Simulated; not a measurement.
NbTe2: from a trial structure to a relaxed crystal

Computed with an electronic-structure code, DFT PBE, scalar-relativistic, plane waves, PAW. Cutoff 420 eV, Γ-centred k mesh, Gaussian smearing, no spin polarisation in the final step.

The start puts NbTe2 on the tetragonal zirconia structure type (P4_2/nmc, No. 137), with Nb in place of Zr, Te in place of O, at a guessed volume.

```xyz
6
Lattice="4.9753 0.0000 0.0000 0.0000 4.9753 0.0000 0.0000 0.0000 7.1626" Properties=species:S:1:pos:R:3 pbc="T T T"
Nb    0.0000    0.0000    0.0000
Nb    2.4877    2.4877    3.5813
Te    0.0000    2.4877    1.4540
Te    0.0000    2.4877    5.0353
Te    2.4877    0.0000    2.1273
Te    2.4877    0.0000    5.7086
```

Cell and atoms relax at zero pressure; the relaxation can't lower the symmetry of the start. After a coarse first stage the cell is made exact in the group found at 0.06 Å.

Energies over the elements count from the elements' standard structures at the same level, with no empirical corrections.

(1) Which crystal results?

(2) What are its volume, energy, density and gap?

Answers

(1) It keeps P4_2/nmc (No. 137). The result has the tetragonal zirconia structure. Conventional cell: a = 4.827 Å, c = 7.040 Å. Around Nb lie 4 Te at 2.84 Å and 4 Te at 3.15 Å; Te has 2 Nb at 2.84 Å, 2 Nb at 3.15 Å and 6 Te at 3.46–3.52 Å.

Space group P4_2/nmc:1 (No. 137). a = 4.827 Å, b = 4.827 Å, c = 7.040 Å, α = 90.00°, β = 90.00°, γ = 90.00°
| atom | site | symmetry | x | y | z |
| --- | --- | --- | --- | --- | --- |
| Nb | 2a | -4m2 | 0.0000 | 0.0000 | 0.0000 |
| Te | 4d | 2mm. | 0.0000 | 0.5000 | 0.2115 |

(2) The volume per atom is 27.34 Å³. The density is 7.05 g/cm³. The energy over the elements is 0.01 eV/atom and the gap on the 8×8×6 mesh is 0 eV (a metal).

The final run used a 8×8×6 mesh on its 6-atom cell and 0.10 eV smearing. For metals, differences of a few meV/atom aren't resolved. Spin–orbit coupling is left out. A structure relaxed within its symmetry needn't be a true minimum.

Cost: 3 runs of about 3.3 core-minutes in all, on Arm Neoverse V2 (shared hosts).